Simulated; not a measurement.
An input:

```yaml
crystal:
  lattice:
    - [4.7873560556, 0.0, 0.0]
    - [0.0, 4.7873560556, 0.0]
    - [0.0, 0.0, 4.7873560556]
  atoms:
    - { symbol: V, position: [1.0, 0.0, 1.0] }
    - { symbol: V, position: [0.5, 0.5, 0.5] }
    - { symbol: V, position: [0.25, 0.0, 0.5] }
    - { symbol: V, position: [0.75, 1.0, 0.5] }
    - { symbol: V, position: [0.5, 0.25, 1.0] }
    - { symbol: V, position: [0.5, 0.75, 1.0] }
    - { symbol: V, position: [0.0, 0.5, 0.25] }
    - { symbol: V, position: [0.0, 0.5, 0.75] }
hamiltonian:
  xc: pbe
  pseudopotentials:
    kind: paw
    paw:
      V: "pseudopotentials/V.paw"
basis:
  ecutwfc: 420
  fft_grid_basis: typed
kpoints:
  mp_grid: { grid: [7, 7, 7], shift: [0, 0, 0] }
magnetization:
  spin_polarized: false
scf:
  occupations: { method: fermi_dirac, width: 0.1 }
```

Terminal output

```
Engine: dft, x86_64-unknown-linux-gnu
Pseudopotentials: kind: paw
Pseudopotential: V, paw, valence charge 13, recommended cutoff 420 eV (normal) 
Functional definition: PBE
  parameter kappa = 0.804
  parameter beta = 0.06672455060314922
  exchange = pbe_x(kappa = kappa, mu = beta*pi^2/3)
  correlation = pbe_c(beta = beta)
Crystal: 8 atoms, lattice volume = 109.720 Å³
Basis set: ecut = 420 eV, 2103 PW (Γ)
Bands: 63, of which v1, the nominal top of the filled ones, is band 52 counted from 1 (51 counted from 0)
Symmetry: 48 space group operations
Space group: Pm-3n (ITA 223), of the structure as read, at distance tolerance 4.8e-5 Å
k-points: 20 of 343
Non-local potential: V, projectors of the file, l = 0: 3, l = 1: 2, l = 2: 3, l = 3: 1
PAW form: soft (Blöchl's): semilocal exchange-correlation on the pseudo side does not see the compensation charge
PAW one-centre angular grid: V, 590 points (default); XC on 64 Gauss nodes
Initial density: superposition of atomic densities (neutral atoms: chi_scale 0, normalization atom), corrected by the library's trained network
Initial wavefunctions: pseudopotential atomic-orbital guess
Functional: x = pbe(κ = 0.804, μ = 0.2195149727645171), c = pbe(β = 0.06672455060314922)
SCF iter   1: F=—  HF=-23299.098145 eV  |F-HF|=—  |Δ(HF+E_count)|=         —  Δρ=1.02e-2  dr2=8.38e-2  ethr=1.77e-3  ⟨swp⟩=5.8  Hψ=4306  notcnv=0
SCF iter   2: F=—  HF=-23299.090121 eV  |F-HF|=—  |Δ(HF+E_count)|=   8.02e-3  Δρ=4.80e-3  dr2=1.34e-2  ethr=8.06e-5  ⟨swp⟩=1.3  Hψ=1474  notcnv=0
SCF iter   3: F=—  HF=-23299.088550 eV  |F-HF|=—  |Δ(HF+E_count)|=   1.57e-3  Δρ=1.14e-3  dr2=5.30e-4  ethr=1.29e-5  ⟨swp⟩=2.0  Hψ=1605  notcnv=0
SCF iter   4: F=—  HF=-23299.088653 eV  |F-HF|=—  |Δ(HF+E_count)|=   1.03e-4  Δρ=2.71e-4  dr2=5.13e-5  ethr=5.10e-7  ⟨swp⟩=2.1  Hψ=1792  notcnv=0
SCF iter   5: F=—  HF=-23299.088658 eV  |F-HF|=—  |Δ(HF+E_count)|=   5.51e-6  Δρ=8.63e-5  dr2=5.01e-6  ethr=4.93e-8  ⟨swp⟩=2.9  Hψ=2452  notcnv=0
SCF iter   6: F=—  HF=-23299.088659 eV  |F-HF|=—  |Δ(HF+E_count)|=   1.60e-7  Δρ=2.16e-5  dr2=3.91e-7  ethr=4.82e-9  ⟨swp⟩=2.7  Hψ=2370  notcnv=0
SCF iter   7: F=-23299.088659 eV  HF=-23299.088659 eV  |F-HF|=1.51e-8  |Δ(HF+E_count)|=   1.73e-8  Δρ=6.42e-6  dr2=3.60e-8  ethr=9.62e-11  ⟨swp⟩=2.5  Hψ=2432  notcnv=0
SCF 1 converged in 7 iterations: F = -23299.088659 eV  dr2 = 3.60e-8
SCF converged after 7 iterations
Free energy (F): -23299.088659 eV
Harris-Foulkes:  -23299.088659 eV  (|F-HF|=1.51e-8)
Internal energy: -23298.725202 eV  (E = F + TS)
E sigma→0 (E₀):  -23298.906930 eV
Entropy (-TS):   -0.363456 eV (-45.432 meV/atom)
Fermi energy:    16.198031 eV
--- Per-component energies (eV) ---
  E_band       = -1198.979007
  E_kinetic    = 2687.948120
  E_local      = -7296.497921  (includes V_loc(G=0)·N_el)
  E_nonlocal   = -367.153638
  E_hartree    = 3338.882767
  E_xc         = -1043.383819
  E_vxc        = -1322.719313  (∫ρ·V_xc dr)
  E_paw        = -8899.660158  (= ΣΔE_a)
  E_vpaw       = -1578.338364  (= ΣTr[D̂ρ^β])
  E_aug_tail   = 0.002040  (compensation charges beyond the density's cutoff)
  E_ewald      = -11718.862592
  E_smearing   = -0.363456  (= −TS)
  E_closure    = -0.000000  (closes the sum)
  Σ components = -23299.088659   (vs F -23299.088659, Δ=0.00e0)
```

Run time: the run behind this (8 atoms in its input) took 5.5 s of wall time on 2 threads (processor not recorded). The program was a development build.
